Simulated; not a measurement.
**C started on a Zn site in zincblende ZnS, 64 atoms, charge +2**

These are results of DFT, PBEsol, PAW, plane waves, not measurements.

Command:

```sh
dft run in.yaml --threads 8 --pin off --max-ram 118750MiB --runs-dir r --events-out ev --progress --plain --backend cuda --devices 0,
```

The input less its lattice and atoms:

```yaml
crystal:
  symmetry: { detect: false }
kpoints:
  mp_grid: { grid: [1, 1, 1], shift: [0.25, 0.25, 0.25] }
hamiltonian:
  xc: pbesol
total_charge: 2
scf:
  occupations: { method: fermi_dirac, width: 0.01 }
relax:
  f_tol: 0.03
  max_steps: 80
  escape_saddle: false
  adjacent_minimum: "off"
output:
  forces: true
  eigenvalues: true
  populations: true
  charged_corrections: { epsilon: 8.3 }
```

Start:

```
Zn C S
1.0
    10.71254    0.00000    0.00000
     0.00000   10.71254    0.00000
     0.00000    0.00000   10.71254
Zn C S
31 1 32
Direct
  0.00210 0.99804 0.00208
  0.99830 0.00246 0.49978
  0.99960 0.50020 0.00240
  0.99824 0.49871 0.49915
  0.49883 0.99781 0.99962
  0.50193 0.00160 0.49743
  0.49818 0.49853 0.00161
  0.25019 0.25253 0.00357
  0.24668 0.24674 0.50419
  0.25079 0.75025 0.99912
  0.25179 0.74756 0.49997
  0.75157 0.24762 0.00125
  0.75150 0.25286 0.49640
  0.74868 0.75388 0.99706
  0.75009 0.75011 0.49585
  0.25068 0.00044 0.24970
  0.25036 0.00295 0.74820
  0.24810 0.49793 0.25187
  0.24968 0.50148 0.75013
  0.74910 0.00040 0.24730
  0.74930 0.99939 0.74913
  0.74932 0.50205 0.25027
  0.75139 0.49750 0.74938
  0.00291 0.25021 0.24993
  0.99848 0.24679 0.74916
  0.00068 0.74730 0.24635
  0.00215 0.74980 0.74926
  0.50197 0.25070 0.24988
  0.49977 0.24891 0.75026
  0.49840 0.75222 0.24959
  0.50074 0.75343 0.75235
  0.49731 0.49922 0.49888
  0.12503 0.12487 0.12736
  0.12381 0.12509 0.62606
  0.12482 0.62551 0.12523
  0.12471 0.62538 0.62427
  0.62241 0.12329 0.12725
  0.62468 0.12283 0.62460
  0.62171 0.62857 0.12566
  0.62216 0.62724 0.62690
  0.37447 0.37349 0.12655
  0.37612 0.37853 0.62316
  0.37271 0.87749 0.12079
  0.37212 0.87358 0.62282
  0.87344 0.37444 0.12698
  0.87401 0.37431 0.62552
  0.87352 0.87751 0.12257
  0.87551 0.87308 0.62555
  0.37252 0.12423 0.37322
  0.37778 0.12506 0.87440
  0.37976 0.62738 0.37510
  0.37305 0.62362 0.87563
  0.87536 0.12445 0.37528
  0.87602 0.12532 0.87605
  0.87588 0.62313 0.37449
  0.87280 0.62197 0.87570
  0.12387 0.37595 0.37558
  0.12679 0.37200 0.87594
  0.12665 0.87440 0.37324
  0.12729 0.87788 0.87912
  0.62379 0.37575 0.37387
  0.62357 0.37383 0.87334
  0.62201 0.87538 0.37309
  0.62570 0.87516 0.87604
```

Steps:

```tsv
step	energy less the first (eV)	largest force component (eV/Å)
start	0.000	1.700
1	-1.663	1.295
2	-2.854	0.439
3	-2.985	0.116
4	-2.990	0.047
5	-2.991	0.008
```

A structure on the way, about -2.85 eV from the start:

```xyz
64
Lattice="10.7125 0.0000 0.0000 0.0000 10.7125 0.0000 0.0000 0.0000 10.7125" Properties=species:S:1:pos:R:3 pbc="T T T"
Zn    0.0090   10.6958    0.0092
Zn   10.7025    0.0093    5.3402
Zn   10.7074    5.3477    0.0081
Zn   10.6986    5.3539    5.3532
Zn    5.3305   10.7020    0.0038
Zn    5.3665    0.0087    5.3458
Zn    5.3495    5.3536    0.0071
Zn    2.6695    2.6936    0.0079
Zn    2.6921    2.6904    5.3413
Zn    2.6842    8.0389   10.7042
Zn    2.7142    7.9997    5.3937
Zn    8.0421    2.6677    0.0020
Zn    8.0089    2.7221    5.3667
Zn    8.0265    8.0514   10.6983
Zn    8.0143    8.0218    5.3117
Zn    2.6763   10.7122    2.6825
Zn    2.6810    0.0131    8.0302
Zn    2.6834    5.3067    2.7077
Zn    2.7106    5.3949    8.0046
Zn    8.0282    0.0030    2.6596
Zn    8.0255    0.0089    8.0245
Zn    7.9993    5.3963    2.7053
Zn    8.0213    5.3164    8.0217
Zn    0.0090    2.6756    2.6713
Zn   10.7014    2.6631    8.0380
Zn    0.0090    8.0219    2.6640
Zn    0.0109    8.0353    8.0266
Zn    5.3287    2.7093    2.7096
Zn    5.3859    2.7051    8.0129
Zn    5.3766    7.9956    2.7186
Zn    5.3311    8.0214    8.0112
C     5.3580    5.3767    5.3705
S     1.3392    1.3372    1.3417
S     1.3578    1.3662    6.6844
S     1.3684    6.6788    1.3604
S     1.3363    6.6825    6.6828
S     6.6681    1.3658    1.3689
S     6.6858    1.3482    6.6782
S     6.6779    6.6978    1.3394
S     6.4821    6.4896    6.4887
S     4.0173    4.0196    1.3463
S     4.2400    4.2507    6.4620
S     4.0199    9.3377    1.3675
S     4.0204    9.3715    6.6833
S     9.3299    4.0239    1.3757
S     9.3639    4.0201    6.6895
S     9.3645    9.3687    1.3372
S     9.3469    9.3471    6.6873
S     4.0134    1.3413    4.0209
S     4.0283    1.3729    9.3410
S     4.2351    6.4757    4.2368
S     4.0235    6.6879    9.3683
S     9.3351    1.3674    4.0205
S     9.3707    1.3315    9.3757
S     9.3658    6.6876    4.0206
S     9.3450    6.6835    9.3492
S     1.3293    4.0183    4.0321
S     1.3686    4.0221    9.3331
S     1.3696    9.3314    4.0238
S     1.3458    9.3757    9.3734
S     6.4726    4.2347    4.2245
S     6.6831    4.0217    9.3706
S     6.6805    9.3697    4.0146
S     6.6807    9.3536    9.3453
```

End:

```
Zn C S
1.0
    10.71254    0.00000    0.00000
     0.00000   10.71254    0.00000
     0.00000    0.00000   10.71254
Zn C S
31 1 32
Direct
  0.99977 0.00012 0.99998
  0.00009 0.00041 0.49987
  0.00005 0.50001 0.00018
  0.99990 0.49992 0.49984
  0.49974 0.00031 0.00016
  0.49964 0.00018 0.49985
  0.49961 0.49993 0.00008
  0.24906 0.24926 0.99846
  0.25195 0.25225 0.49323
  0.24924 0.75085 0.00132
  0.25141 0.74841 0.50706
  0.75052 0.24955 0.00128
  0.74808 0.25176 0.50707
  0.75062 0.75084 0.99875
  0.74803 0.74830 0.49342
  0.24906 0.99865 0.24914
  0.24924 0.00145 0.75067
  0.25175 0.49336 0.25190
  0.25140 0.50719 0.74829
  0.75053 0.00141 0.24945
  0.75065 0.99879 0.75077
  0.74814 0.50717 0.25158
  0.74811 0.49345 0.74826
  0.99834 0.24931 0.24915
  0.00120 0.24954 0.75068
  0.00112 0.75083 0.24949
  0.99854 0.75092 0.75076
  0.49311 0.25209 0.25199
  0.50692 0.25178 0.74820
  0.50689 0.74826 0.25171
  0.49323 0.74824 0.74818
  0.49940 0.49962 0.49948
  0.12465 0.12495 0.12479
  0.12858 0.12885 0.62303
  0.12849 0.62323 0.12865
  0.12303 0.62456 0.62445
  0.62294 0.12880 0.12865
  0.62431 0.12334 0.62445
  0.62430 0.62452 0.12321
  0.60169 0.60184 0.60177
  0.37471 0.37499 0.12338
  0.39710 0.39732 0.60218
  0.37643 0.87105 0.12848
  0.37512 0.87620 0.62458
  0.87080 0.37665 0.12842
  0.87594 0.37540 0.62455
  0.87449 0.87475 0.12504
  0.87107 0.87133 0.62306
  0.37474 0.12349 0.37491
  0.37639 0.12859 0.87093
  0.39701 0.60220 0.39720
  0.37510 0.62465 0.87610
  0.87079 0.12862 0.37650
  0.87448 0.12516 0.87462
  0.87591 0.62467 0.37531
  0.87106 0.62324 0.87118
  0.12319 0.37502 0.37486
  0.12831 0.37665 0.87097
  0.12831 0.87110 0.37654
  0.12484 0.87480 0.87462
  0.60204 0.39735 0.39724
  0.62436 0.37543 0.87610
  0.62441 0.87619 0.37530
  0.62297 0.87126 0.87115
```

The run converged.

Time: 7.9 s of wall time on one NVIDIA GB300 with 8 processor threads, on a host shared with other runs; peak host memory 1.9 GiB.

Question: How much energy did the relaxation gain, and which atom moved most?

Answer: 2.99 eV in 5 steps, from a start with small random displacements; atom 40 (S) moved 0.44 Å, the median atom 0.05 Å (drift of the whole cell removed).

The one k point has no symmetry partners, which can distort the end along one axis.
